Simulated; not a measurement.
All numbers below come from an electronic-structure code, DFT PBE, scalar-relativistic, plane waves, PAW. Plane waves to 420 eV, a 12×12×12 mesh through Γ for the 6-atom cell and 0.10 eV Gaussian smearing; no spin polarisation.

Formation energies are uncorrected and count from the elements' standard states at the same level.

Question: Give a relaxed trial structure of a trigonal metal that holds Ru and 1 more element, with a formation energy near −0.14 eV/atom and a density near 13.96 g/cm³, in a cell of 6 atoms.

Answer: TaRu2, space group R32 (No. 155). Ta has 9 Ru at 2.71–2.82 Å and 3 Ta at 2.82 Å; Ru on a site of symmetry 32 has 6 Ru at 2.73 Å and 6 Ta at 2.82 Å; Ru on a site of symmetry 2 has 4 Ta at 2.71–2.80 Å, 6 Ru at 2.73–2.76 Å and 2 Ru at 2.93 Å.

```yaml
crystal:
  lattice:
    - [2.43793, 1.40754, 4.42693]
    - [-2.43793, 1.40754, 4.42693]
    - [0.00000, -2.81508, 4.42693]
  atoms:
    - { symbol: Ta, position: [0.15971, 0.15971, 0.15971] }
    - { symbol: Ta, position: [0.84029, 0.84029, 0.84029] }
    - { symbol: Ru, position: [0.50000, 0.50000, 0.50000] }
    - { symbol: Ru, position: [0.34668, 0.00000, 0.65332] }
    - { symbol: Ru, position: [0.65332, 0.34668, 0.00000] }
    - { symbol: Ru, position: [0.00000, 0.65332, 0.34668] }
```

The volume per atom is 15.19 Å³. The density is 13.96 g/cm³. The formation energy is −0.14 eV/atom and the gap on the 12×12×12 mesh of the 6-atom cell is 0 eV (a metal).

The cell was found from a structure generator's guess, not taken from experiment. Other answers may fit too; this one was computed.

Spin–orbit coupling, which can matter for Ta, is left out. A later test with randomly moved atoms came back to the same energy, though modes that don't fit the test's cell weren't probed.

Wall time of the runs with 6 atoms in the input, where recorded: PBE single point (2 runs), 7 to 36 s each; PBE cell relaxation (2 runs), 87 s to 3.3 min each. They ran on 4 threads of Intel Xeon at 2.5 GHz (Skylake/Cascade Lake). Launch command: `dft run input.yaml --threads 4 --pin off --max-ram 8192MiB --backend cpu --events-out ev --progress --plain --runs-dir out`. This isn't a like-for-like benchmark. The hosts were shared, so the times are rough. The program was a development build.
